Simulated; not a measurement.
## CsCl-type SrSi

The computed numbers are results of PBE, scalar-relativistic (no spin polarisation) in a plane-wave PAW code at 420 eV, Γ-centred 10×10×10 mesh, 0.05 eV Gaussian smearing; PAW files: the program's generated set soft_2.

```
Sr Si
1.0
     3.80902    0.00000    0.00000
     0.00000    3.80902    0.00000
     0.00000    0.00000    3.80902
Sr Si
1 1
Direct
  0.00000 0.00000 0.00000
  0.50000 0.50000 0.50000
```

The start was a prototype's sites filled with these elements. The Crystallography Open Database lists the compound in space group Cmcm, so this is a trial structure.

The geometry was relaxed with PBE and stays fixed; the gap of the first row includes a band path, the others are on their meshes. A negative pressure means that the level wants a smaller cell.

| level | k-mesh | gap (eV) | P (GPa) | rough cost (core-min) |
| --- | --- | --- | --- | --- |
| PBE | 10×10×10 | metal | 0.0 | – |
| PBEsol | 10×10×10 | metal | -1.9 | 0.05 |
| PBE with spin–orbit coupling | 10×10×10 | metal | 0.0 | 0.3 |
| LDA | 10×10×10 | metal | -3.2 | 0.05 |

(1) What do the gap and the pressure become under r²SCAN (10×10×10, 500 eV)?

Answer:

(1) Gap zero (metallic), pressure 0.1 GPa; cost roughly 8 core-seconds.

**Why the levels differ.**

To first order a pressure P at this geometry moves the equilibrium volume by ΔV/V ≈ P/B0, with B0 = 35 GPa from PBE's equation of state: PBEsol −1.90/34.7 = −5.5 %, about 26.1 Å³/atom; LDA −3.25/34.7 = −9.4 %, about 25.0 Å³/atom (from 27.63). These are estimates, not relaxations, and those over 6 % overshoot where the cell shrinks, since it stiffens.

The pressures rise from LDA over PBEsol to PBE. The gradient terms favour an uneven density and so weaken the binding; PBEsol's are smaller than PBE's, and LDA has none.

Pressures are a third of the stress tensor's trace; costs are rough, on shared cores (Arm Neoverse V2).
